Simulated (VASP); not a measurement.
# Settings for BAs: surface energy

BAs, slab, 16 atoms in the cell. PBEsol; PAW potentials As, B (PBE set). VASP 6.6.1.

Wanted: surface energy within 0.02 J/m²; top spacing change within 0.8 % of the bulk spacing; face levels within 0.05 eV.

Crystal: BAs, F-43m; Vacuum (Å): 12; k-point spacing in the plane (1/Å): 0.35; Face: (1 1 0).

Face levels: vacuum level at each face, counted from the valence top.

The series start from free planes on each face: 2; EDIFFG: -0.02; SCF threshold EDIFF (eV): 1e-6; ionic algorithm: IBRION 2; LREAL: .FALSE.; Cutoff ENCUT (eV): 420; atomic planes: 6. Each series keeps the choices made before it, and each single choice may use up half of a tolerance. Times cover all steps of a run.

## Free planes on each face

| Free planes on each face | Surface energy (J/m²) | Top spacing change (% of the bulk spacing) | Face levels, largest deviation (eV) | Time (s) |
|---|---|---|---|---|
| 1 | 1.694 | -6.21 | 0.077 | 130 |
| 2 | 1.688 | -7.00 | 0.009 | 170 |
| all (reference) | 1.686 | -6.85 | 0.000 | 156 |

Chosen: 2, the loosest value from which every tighter one stays within half of the tolerance.

## EDIFFG

| EDIFFG | Surface energy (J/m²) | Top spacing change (% of the bulk spacing) | Face levels, largest deviation (eV) | Time (s) |
|---|---|---|---|---|
| -0.1 | 1.689 | -7.22 | 0.022 | 133 |
| -0.05 | 1.689 | -7.13 | 0.014 | 142 |
| -0.02 | 1.688 | -7.00 | 0.002 | 170 |
| -0.01 | 1.688 | -6.96 | 0.001 | 172 |
| -0.005 (reference) | 1.688 | -6.94 | 0.000 | 182 |

Chosen: -0.1.

## SCF threshold EDIFF (eV)

| SCF threshold EDIFF (eV) | Surface energy (J/m²) | Top spacing change (% of the bulk spacing) | Face levels, largest deviation (eV) | Time (s) |
|---|---|---|---|---|
| 0.0001 | 1.689 | -7.19 | 0.011 | 82 |
| 1e-5 | 1.689 | -7.22 | 0.003 | 104 |
| 1e-6 | 1.689 | -7.22 | 0.000 | 133 |
| 1e-7 (reference) | 1.689 | -7.21 | 0.000 | 178 |

Chosen: 0.0001.

## Ionic algorithm

| Ionic algorithm | Surface energy (J/m²) | Top spacing change (% of the bulk spacing) | Face levels, largest deviation (eV) | Time (s) |
|---|---|---|---|---|
| IBRION 2 | 1.689 | -7.19 | 0.000 | 82 |
| IBRION 1 | 1.690 | -7.07 | 0.019 | 66 |
| IBRION 1, MAXMIX 40 | 1.690 | -7.05 | 0.010 | 72 |
| IBRION 2, POTIM 0.2 | 1.689 | -7.21 | 0.002 | 101 |
| IBRION 3 | 1.689 | -6.90 | 0.007 | 100 |

Chosen: IBRION 1; it saves 16.7 s of 82.

## LREAL

| LREAL | Surface energy (J/m²) | Top spacing change (% of the bulk spacing) | Face levels, largest deviation (eV) | Time (s) |
|---|---|---|---|---|
| .FALSE. | 1.690 | -7.07 | 0.000 | 66 |
| Auto | 1.691 | -6.86 | 0.007 | 72 |

Chosen: .FALSE.; no other choice that stays within half of the tolerance saves 30 % of the time.

## Cutoff ENCUT (eV)

| Cutoff ENCUT (eV) | Surface energy (J/m²) | Top spacing change (% of the bulk spacing) | Face levels, largest deviation (eV) | Time (s) |
|---|---|---|---|---|
| 320 | 1.689 | -7.05 | 0.000 | 46 |
| 370 | 1.690 | -7.06 | 0.002 | 56 |
| 420 | 1.690 | -7.07 | 0.002 | 66 |
| 480 (reference) | 1.690 | -7.07 | 0.000 | 86 |

Chosen: 320.

## Atomic planes

| Atomic planes | Surface energy (J/m²) | Top spacing change (% of the bulk spacing) | Face levels, largest deviation (eV) | Time (s) |
|---|---|---|---|---|
| 4 | 1.672 | -6.18 | 0.145 | 29 |
| 6 | 1.689 | -7.05 | 0.061 | 46 |
| 8 | 1.690 | -6.94 | 0.017 | 65 |
| 10 (reference) | 1.689 | -6.95 | 0.000 | 91 |

Chosen: 8.

## All choices together

| Input | Surface energy (J/m²) | Top spacing change (% of the bulk spacing) | Face levels, largest deviation (eV) | Time (s) |
|---|---|---|---|---|
| program defaults, thin vacuum, coarse mesh (naive) | 1.699 | -7.04 | 0.048 | 14 |
| chosen settings | 1.690 | -6.94 | 0.003 | 65 |
| reference settings throughout | 1.687 | -6.76 | 0.000 | 852 |

The tolerance is met.

Values of the reference run: Face levels: 5.081, 5.081 eV.

## The input

INCAR.step1:
```
ALGO = Normal
EDIFF = 1E-4
ENCUT = 320
GGA = PS
ISMEAR = 0
KPAR = 8
LASPH = T
LCHARG = F
LREAL = F
LWAVE = F
NELM = 120
PREC = Accurate
SIGMA = 0.05
```

INCAR.step3, as INCAR.step1 but for:
```
+ DIPOL = 0.5 0.5 0.5
+ EDIFFG = -0.1
+ IBRION = 1
+ IDIPOL = 3
+ ISIF = 2
+ LDIPOL = T
+ LVACPOTAV = T
+ LVHAR = T
+ NSW = 80
```

KPOINTS.step1:
```
Automatic mesh
0
Gamma
  6 4 31
  0 0 0
```

KPOINTS.step2:
```
Automatic mesh
0
Gamma
  6 4 1
  0 0 0
```

POSCAR.step1:
```
BAs
1.0
    3.3788140906      0.0000000000      0.0000000000
    0.0000000000      4.7783647117      0.0000000000
    1.6894070453      2.3891823558      1.6894070453
As B
1 1
Direct
    0.5000000000      0.7500000000      0.0000000000
    0.0000000000      0.0000000000      0.0000000000
```

POSCAR.step2:
```
BAs
1.0
    3.3788140906      0.0000000000      0.0000000000
    0.0000000000      4.7783647117      0.0000000000
    0.0000000000      0.0000000000     23.8258493152
As B
8 8
Direct
    0.7500000000      0.0000000000      0.2518273292
    0.2500000000      0.5000000000      0.3227338065
    0.7500000000      0.0000000000      0.3936402839
    0.2500000001      0.5000000000      0.4645467613
    0.7500000001      0.0000000000      0.5354532387
    0.2500000001      0.5000000000      0.6063597161
    0.7500000001      0.0000000000      0.6772661935
    0.2500000001      0.5000000000      0.7481726708
    0.2500000000      0.2500000000      0.2518273292
    0.7500000000      0.7500000000      0.3227338065
    0.2500000000      0.2500000000      0.3936402839
    0.7500000001      0.7500000000      0.4645467613
    0.2500000001      0.2500000000      0.5354532387
    0.7500000001      0.7500000000      0.6063597161
    0.2500000001      0.2500000000      0.6772661935
    0.7500000001      0.7500000000      0.7481726708
```

POSCAR.step3:
```
BAs
1.0
    3.3788140906      0.0000000000      0.0000000000
    0.0000000000      4.7783647117      0.0000000000
    0.0000000000      0.0000000000     23.8258493152
As B
8 8
Selective dynamics
Direct
    0.7500000000      0.0000000000      0.2518273292  T T T
    0.2500000000      0.5000000000      0.3227338065  T T T
    0.7500000000      0.0000000000      0.3936402839  F F F
    0.2500000001      0.5000000000      0.4645467613  F F F
    0.7500000001      0.0000000000      0.5354532387  F F F
    0.2500000001      0.5000000000      0.6063597161  F F F
    0.7500000001      0.0000000000      0.6772661935  T T T
    0.2500000001      0.5000000000      0.7481726708  T T T
    0.2500000000      0.2500000000      0.2518273292  T T T
    0.7500000000      0.7500000000      0.3227338065  T T T
    0.2500000000      0.2500000000      0.3936402839  F F F
    0.7500000001      0.7500000000      0.4645467613  F F F
    0.2500000001      0.2500000000      0.5354532387  F F F
    0.7500000001      0.7500000000      0.6063597161  F F F
    0.2500000001      0.2500000000      0.6772661935  T T T
    0.7500000001      0.7500000000      0.7481726708  T T T
```

Commands (each step's output is kept before the next begins):
```
cat potpaw_PBE.64/As/POTCAR potpaw_PBE.64/B/POTCAR > POTCAR
cp INCAR.step1 INCAR
cp KPOINTS.step1 KPOINTS
cp POSCAR.step1 POSCAR
mpirun -np 8 vasp_std > vasp.out
rm WAVECAR CHG
cp KPOINTS.step2 KPOINTS
cp POSCAR.step2 POSCAR
mpirun -np 8 vasp_std > vasp.out
rm WAVECAR CHG
cp INCAR.step3 INCAR
cp POSCAR.step3 POSCAR
mpirun -np 8 vasp_std > vasp.out
```

The naive input happens to agree within the tolerance here, in 14 s.

Limits: The face is cut as in the bulk; no reconstruction is tried; band edges are those on the mesh, and even and odd meshes hold different points.

The chosen input took VASP 6.6.1 65 s on 8 cores (Intel Xeon 6975P-C (Granite Rapids)), a shared host.
